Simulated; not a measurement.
# What DFT gives for MnO₂

```yaml
crystal:
  lattice:
    - [4.51633, 0.00000, 0.00000]
    - [0.00000, 4.51633, 0.00000]
    - [0.00000, 0.00000, 2.96881]
  atoms:
    - { symbol: Mn, position: [0.00000, 0.00000, 0.00000] }
    - { symbol: Mn, position: [0.50000, 0.50000, 0.50000] }
    - { symbol: O, position: [0.30400, 0.30400, 0.00000] }
    - { symbol: O, position: [0.69600, 0.69600, 0.00000] }
    - { symbol: O, position: [0.80400, 0.19600, 0.50000] }
    - { symbol: O, position: [0.19600, 0.80400, 0.50000] }
```

The numbers come from plane-wave PAW DFT: PBE, with U = 4.46 eV and J = 0.63 eV on Mn d (all-electron-ortho-atomic projectors), spin-orbit coupling, 420 eV, 4×4×6 Γ-centred k points, fermi-dirac occupations (width 0.1 eV). Nothing was relaxed.

The state carries no moments; the state need not be the lowest.

Metal or insulator?

It is a metal on this mesh, though the bands barely overlap, with about 3 states/eV a cell as the mean within 0.25 eV of the Fermi level, mostly Mn d (55 %) and O p (44 %).

Which atom feels the largest force, and which way?

The largest is on O3 (and as large on other atoms): 0.44 eV/Å, components (0.31, 0.31, 0.00). It makes 180° with the line to a nearest neighbour, Mn1 at 1.94 Å, pointing away from it.

What does the stress say?

The pressure is -16.6 GPa (compression positive), so with the atoms held at these fractions the cell would first shrink. The principal stresses -19.8, -17.2, -12.7 GPa differ, so its shape would change too.

Which element gives electrons and which takes them?

Bader charges in e: Mn +1.81 to +1.84, O -0.91. In the mean Mn gives up most and O takes most.

Origin: a known structure type with other elements, at an estimated volume, so it need not be a known compound. Caveats: the state breaks the symmetry of the cell; started without moments under time reversal, so no moment could form; the k mesh is coarse if the cell is a metal; atoms or cell far from equilibrium.

Cost: the run behind this (6 atoms in its input) took 1.8 min of wall time on 2 threads (processor not recorded). The program was a development build.
